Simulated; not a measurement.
# Bi started on a Hf site next to H started in the widest void in monoclinic HfO2, 97 atoms, charge +1 (first site at 0.639, 0.521, 0.604 in fractions of the cell)

All numbers come from an electronic-structure code (PAW, plane waves, no spin–orbit coupling) at the single k point (¼, ¼, ¼) without its symmetry partners. The atoms were relaxed with PBEsol in a fixed cell; other functionals are single points on those atoms unless said otherwise. The valence top and gap of the host come from its small cell on a dense mesh, with the band extrema sought between the mesh points, lined up by the mean potential, PBEsol gap 3.97 eV, HSE06 gap 5.67 eV. The charge correction uses an assumed dielectric constant of 18.

Relaxed structure:

```
Hf Bi O H
1.0
    10.19203    0.00000   -0.02812
     0.00000   10.35305    0.00000
    -1.73065    0.00000   10.39827
Hf Bi O H
31 1 64 1
Direct
  0.13852 0.02146 0.10372
  0.13755 0.02079 0.60279
  0.13563 0.52277 0.10519
  0.13901 0.52216 0.60320
  0.63823 0.02191 0.10385
  0.63774 0.02109 0.60304
  0.63804 0.51986 0.10301
  0.36117 0.27163 0.14643
  0.35749 0.26695 0.64204
  0.36170 0.77359 0.14559
  0.35883 0.77393 0.64499
  0.86097 0.27130 0.14555
  0.86560 0.27075 0.64400
  0.86010 0.77140 0.14521
  0.86067 0.77203 0.64424
  0.35459 0.47907 0.39082
  0.34905 0.48646 0.90047
  0.36122 0.97888 0.39476
  0.36137 0.97955 0.89623
  0.86323 0.47939 0.39281
  0.86357 0.47934 0.89643
  0.86017 0.97919 0.39573
  0.86355 0.97607 0.89596
  0.13668 0.22747 0.35240
  0.13879 0.22789 0.85500
  0.13719 0.73060 0.35335
  0.13691 0.73133 0.85239
  0.63748 0.22779 0.35222
  0.64988 0.22031 0.85503
  0.63927 0.73075 0.34986
  0.63885 0.73065 0.85456
  0.63477 0.51961 0.59923
  0.03508 0.16887 0.16849
  0.03948 0.17048 0.66955
  0.03393 0.66987 0.16961
  0.03622 0.67067 0.66803
  0.53511 0.16959 0.16907
  0.53622 0.17015 0.67247
  0.53576 0.67106 0.16382
  0.53575 0.68071 0.67048
  0.46131 0.41998 0.07746
  0.44919 0.41916 0.57577
  0.46382 0.92130 0.07952
  0.46145 0.92226 0.57967
  0.96276 0.42066 0.08053
  0.96514 0.42079 0.57942
  0.96504 0.91769 0.07904
  0.96327 0.92037 0.57974
  0.46338 0.33218 0.32930
  0.47940 0.34680 0.82639
  0.46449 0.83291 0.32740
  0.46266 0.83084 0.83192
  0.96365 0.33038 0.32788
  0.96758 0.33191 0.82957
  0.96228 0.83076 0.32973
  0.96474 0.83135 0.82814
  0.03482 0.08066 0.41937
  0.03677 0.07989 0.91897
  0.03830 0.57956 0.41819
  0.03818 0.58099 0.91980
  0.53479 0.08216 0.42018
  0.53477 0.08524 0.92031
  0.52981 0.58295 0.40900
  0.53664 0.57212 0.91097
  0.22148 0.37960 0.23931
  0.23037 0.37918 0.74353
  0.22292 0.87978 0.23974
  0.22258 0.88186 0.74015
  0.72269 0.37945 0.23780
  0.73120 0.37218 0.74599
  0.72266 0.87991 0.23925
  0.72319 0.87972 0.74035
  0.27652 0.13002 0.00983
  0.27542 0.12921 0.50836
  0.27602 0.63030 0.00946
  0.27598 0.63085 0.50894
  0.77905 0.12659 0.00941
  0.77640 0.12772 0.50980
  0.77384 0.62877 0.00960
  0.78190 0.63427 0.50186
  0.27600 0.12139 0.25937
  0.27996 0.12355 0.76061
  0.27419 0.62260 0.25755
  0.27486 0.62333 0.75950
  0.77565 0.12106 0.25870
  0.78005 0.11821 0.75901
  0.77569 0.62061 0.25688
  0.78271 0.62593 0.76586
  0.21887 0.36943 0.48895
  0.22101 0.37106 0.99117
  0.22216 0.87230 0.48923
  0.22392 0.87126 0.98987
  0.73036 0.36507 0.48547
  0.72370 0.36825 0.98940
  0.72138 0.87175 0.48946
  0.72320 0.87169 0.99008
  0.53573 0.42725 0.83013
```

Chemical potentials μ are those of reference phases of the elements at zero temperature by the same functional (the usual solids, diamond for C, grey Sn, and the molecules H2, N2, O2, F2, Cl2, Br2 and S8).

```
functional  E(defect) − E(host) − Σ nμ + q·E_VBM (eV)  monopole (eV)  alignment (eV)  formation energy at E_F = VBM (eV)  moment (μB)             wall time, shared host
    PBEsol                                       6.72           0.11           -0.11                                6.72          1.0  16 s on NVIDIA GB200 (relaxation)
```

(1) Estimate the formation energy and moment that HSE06 gives on these atoms.

HSE06 one-electron levels near the gap (the ten most localised at most), from the host's valence top, not corrected for the charge's images:

```tsv
level (eV)	spin	filling	atoms sharing it	element of the atom with most weight
-0.30	down	1.00	55.0	spread
-0.27	up	1.00	30.0	spread
-0.26	down	1.00	32.0	spread
-0.11	up	1.00	17.5	O
-0.09	down	1.00	19.4	O
-0.03	up	1.00	21.2	O
-0.02	down	1.00	22.9	O
1.40	up	1.00	9.7	Bi
2.55	down	0.00	9.3	Bi
```

All elements are taken at their own reference at once; growth conditions shift these energies, within the limits that competing phases set.

One k point and a cell of this size can leave errors of several tenths of an eV in such numbers.

## Answers

(1) 6.89 eV at E_F = VBM (6.89 eV before the monopole term 0.11 eV and the alignment -0.11 eV), moment 1.0 μB.
